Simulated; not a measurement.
The elements of this relaxed trial crystal are hidden behind letters.

```
lattice vectors (Å)
   6.8751   -1.7638    0.0000
   6.8751    1.7638    0.0000
  -2.8294    0.0000    5.8413
fractional positions
X 0.7480 0.7480 0.6883
X 0.2520 0.2520 0.3117
Z 0.0000 0.0000 0.0000
Q 0.1054 0.1054 0.4610
Q 0.8946 0.8946 0.5390
Q 0.3578 0.3578 0.0192
Q 0.6422 0.6422 0.9808
```

These are results of DFT PBE, scalar-relativistic, plane waves, PAW, not measurements. The final run on the 7-atom cell used 420 eV, a Γ-centred 10×10×6 mesh, 0.10 eV smearing and no spin polarisation.

* Space group: C2/m (No. 12)
* Conventional cell: a = 13.750 Å, b = 3.528 Å, c = 6.490 Å, β = 115.8°
* Volume per atom: 20.24 Å³
* Density: 7.13 g/cm³
* Formation energy: −0.71 eV/atom
* Gap on the 10×10×6 mesh of the 7-atom cell: 0 eV (a metal)

Energies are uncorrected and count from the elements' standard states at the same level.

Q: X is a d-block element of period 5, Z is a d-block element of period 5 and Q is a p-block element of period 4. Which elements are they?

A: X = Nb, Z = Pd, Q = Se, so the formula is Nb2PdSe4. Density times volume gives a mean mass of 7.13 × 20.24/1.6605 = 86.9 u per atom, and this set has 86.9 u. Nb has 5 Se at 2.57–2.68 Å, 1 Se at 2.85 Å, 2 Nb at 3.03 Å and 1 Pd at 3.16 Å; Pd is surrounded by 6 Se at 2.68–2.70 Å, 2 Nb at 3.16 Å and 2 Pd at 3.53 Å; around Se on its first site lie 3 Nb at 2.57–2.59 Å and 1 Pd at 2.70 Å; 1 more site not described. Other sets within the hints have nearly the same mass, so mass alone doesn't settle it; this one was computed.

Symmetry constrained the relaxation, so the result can be a saddle point. Another cell of the same search, in Pmma, lies 23 meV/atom lower, so this cell isn't the stable form at this level.

Wall times, where recorded: PBE single point (2 runs, 7 atoms), 44 to 45 s each on one thread; PBE cell relaxation (3 runs, 7 to 14 atoms), 41 s to 4.2 min each on 1 to 4 threads. They ran on AMD EPYC (Zen 3) or Intel Xeon 6975P-C (Granite Rapids). Launch command of the longest: `dft run input.yaml --threads 1 --pin off --max-ram 2560MiB --backend cpu --events-out ev --progress --plain --runs-dir out`. This isn't a like-for-like benchmark. The hosts were shared with other jobs. The program was a development build.
